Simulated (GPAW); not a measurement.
The system is B.

```
B
1.0
     2.34611    0.00000    0.00000
     0.00000    2.34611    0.00000
     0.00000    0.00000    1.58579
B
1
Direct
  0.50000 0.50000 0.50000
```

The cell was built by a generator and needn't be a form met in nature.

| Quantity | Value |
| --- | --- |
| Program | GPAW 26.7.0 |
| Task | relaxation of cell and atoms |
| Functional | revPBE |
| Dispersion | D3 |
| Potentials or basis | the program's PAW data sets (release 1.2.1) made for this functional |
| Cutoff | 800 eV |
| Basis | pw |
| k mesh | 11 × 11 × 16 |
| Occupations | fermi-dirac, width 0.05 eV |
| Spin | no spin polarisation |

At the start: pressure 5.4 GPa; volume 8.73 Å³/atom.

Problem. How do energy, volume and symmetry change on relaxing?

Solution. Over 7 steps the energy falls by 21.8 meV/atom and the volume is 9.49 Å³/atom (+8.7 %); space group P4/mmm (No. 123, to 0.05 Å).

Step by step:
| step | energy change (eV) | largest force (eV/Å) | pressure (GPa) | volume (Å³) |
| --- | --- | --- | --- | --- |
| 1 | 0.0000 | 0.0000 | 5.37 | 8.73 |
| 2 | -0.0040 | 0.0000 | 4.39 | 8.84 |
| 3 | 0.0276 | 0.0000 | -13.83 | 10.65 |
| 4 | -0.0192 | 0.0000 | 0.44 | 9.35 |
| 5 | -0.0216 | 0.0000 | -1.03 | 9.51 |
| 6 | -0.0218 | 0.0000 | -0.44 | 9.51 |
| 7 | -0.0218 | 0.0000 | 0.01 | 9.49 |

Final structure:
```xyz
1
Lattice="2.4426 0.0000 0.0000 0.0000 2.4426 0.0000 0.0000 0.0000 1.5904" Properties=species:S:1:pos:R:3 pbc="T T T"
B     1.2213    1.2213    0.7952
```

Caveat: the real-space grid changes only in steps as the cell moves; pairwise dispersion overbinds metals, which lowers pressure and volume.

Time and hardware: the revPBE+D3 cell relaxation behind this took 70 s of wall time on one thread of Arm Neoverse V1. The host was shared, so the time is rough.
